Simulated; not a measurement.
All numbers below come from DFT PBE, scalar-relativistic, plane waves, PAW. The final run on the 10-atom cell used 420 eV, a Γ-centred 6×6×6 mesh, 0.02 eV smearing and no spin polarisation.

Formation energies are uncorrected and count from the elements' standard states at the same level.

**Question.** Find a candidate trigonal wide-gap insulator that holds Y and 2 more elements, with a gap near 3.9 eV, a formation energy near −3.40 eV/atom and a density near 5.88 g/cm³, in a cell of 10 atoms.

**Answer.** La3YO6, space group R3 (No. 146). La on its first site is surrounded by 3 O at 2.37 Å, 3 O at 2.52 Å, 4 La at 3.51–3.67 Å, 3 La at 3.93 Å, 6 O at 4.08–4.14 Å, 1 La at 4.26 Å and 6 Y at 4.34–4.46 Å; La on its second site is surrounded by 3 O at 2.39 Å, 3 O at 2.54 Å, 1 La at 3.51 Å and 3 Y at 3.63 Å; around Y lie 6 O at 2.28–2.35 Å, 4 La at 3.44–3.63 Å, 3 La at 3.96 Å, 6 O at 4.21–4.26 Å and 7 La at 4.34–4.46 Å; O on its first site is surrounded by 1 Y at 2.28 Å and 3 La at 2.41–2.54 Å; 2 more sites not described.

```xyz
10
Lattice="3.0696 1.7722 5.2057 -3.0696 1.7722 5.2057 0.0000 -3.5444 5.2057" Properties=species:S:1:pos:R:3 pbc="T T T"
La    0.0000    0.0000    9.9649
La    0.0000    0.0000   13.4705
La    0.0000    0.0000    5.7050
Y     0.0000    0.0000    2.2606
O     1.0212    2.0335    6.5030
O    -1.3460    1.7335    9.0586
O     2.1743    0.2989    9.0586
O    -2.2716   -0.1324    6.5030
O     1.2504   -1.9011    6.5030
O    -0.8283   -2.0325    9.0586
```

The volume per atom is 16.99 Å³. The density is 5.88 g/cm³, the energy over the elements is −3.399 eV/atom and the gap on the 6×6×6 mesh of the 10-atom cell is 3.93 eV.

It was reached by relaxing an invented guess, and it needn't be the stable form of this composition. Other answers may fit too; this one was computed.

Kohn–Sham gaps at this level usually fall short of measured ones. A later test with randomly moved atoms came back to the same energy, though modes that don't fit the test's cell weren't probed.

Wall-clock times with 10 atoms in the input, where recorded: PBE single point, 1.1 s; PBE cell relaxation (2 runs), 9.3 to 21 s each. They ran on 4 threads of Intel Xeon 6975P-C (Granite Rapids). Launch command: `dft run input.yaml --threads 4 --pin off --max-ram 8192MiB --backend cpu --events-out ev --progress --plain --runs-dir out`. This isn't a like-for-like benchmark. The hosts were shared, so the times are rough. The program was a development build.
